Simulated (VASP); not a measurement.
The system is GaF.

```
CELL_PARAMETERS angstrom
0.00000 2.57696 2.57696
2.57696 0.00000 2.57696
2.57696 2.57696 0.00000
ATOMIC_POSITIONS crystal
Ga 0.25000 0.25000 0.25000
F 0.00000 0.00000 0.00000
```

The cell was built by a generator and needn't be a form met in nature.

```yaml
Program: VASP 6.6.1
Task: relaxation of cell and atoms
Functional: optB86b-vdW
Potentials_or_basis: VASP PAW PBE potentials, release 64 (Ga_d, F)
Cutoff: 600 eV
k_mesh: 9 × 9 × 9
Occupations: fermi-dirac, width 0.05 eV
Spin: no spin polarisation
```

At the start: pressure 12.7 GPa; volume 17.11 Å³/atom.

**Question.** Where does the relaxation end?

**Answer.** Over 4 steps the energy falls by 158.6 meV/atom and the volume is 22.05 Å³/atom (+28.8 %); space group F-43m (No. 216, to 0.05 Å).

Step by step:
| step | energy change (eV) | largest force (eV/Å) | pressure (GPa) | volume (Å³) |
| --- | --- | --- | --- | --- |
| 1 | 0.0000 | 0.0000 | 12.68 | 34.23 |
| 2 | -0.2995 | 0.0000 | 2.19 | 41.38 |
| 3 | -0.3147 | 0.0000 | -0.75 | 45.14 |
| 4 | -0.3172 | 0.0000 | -0.04 | 44.10 |

Final structure:
```
CELL_PARAMETERS angstrom
0.00000 2.80409 2.80409
2.80409 0.00000 2.80409
2.80409 2.80409 0.00000
ATOMIC_POSITIONS crystal
Ga 0.25000 0.25000 0.25000
F 0.00000 0.00000 0.00000
```

Caveat: the volume moved by over 15 % at a fixed basis, so the end points are rough; the PAW data sets were made with another functional, which shifts forces and pressure a little.

Run time: the optB86b-vdW cell relaxation behind this (2 atoms in its input) took 4.7 min on one MPI rank of Intel Xeon Platinum 8259CL (Skylake/Cascade Lake). Launch command: `mpirun -np 1 vasp_std > vasp.out`. The host was shared with other jobs.
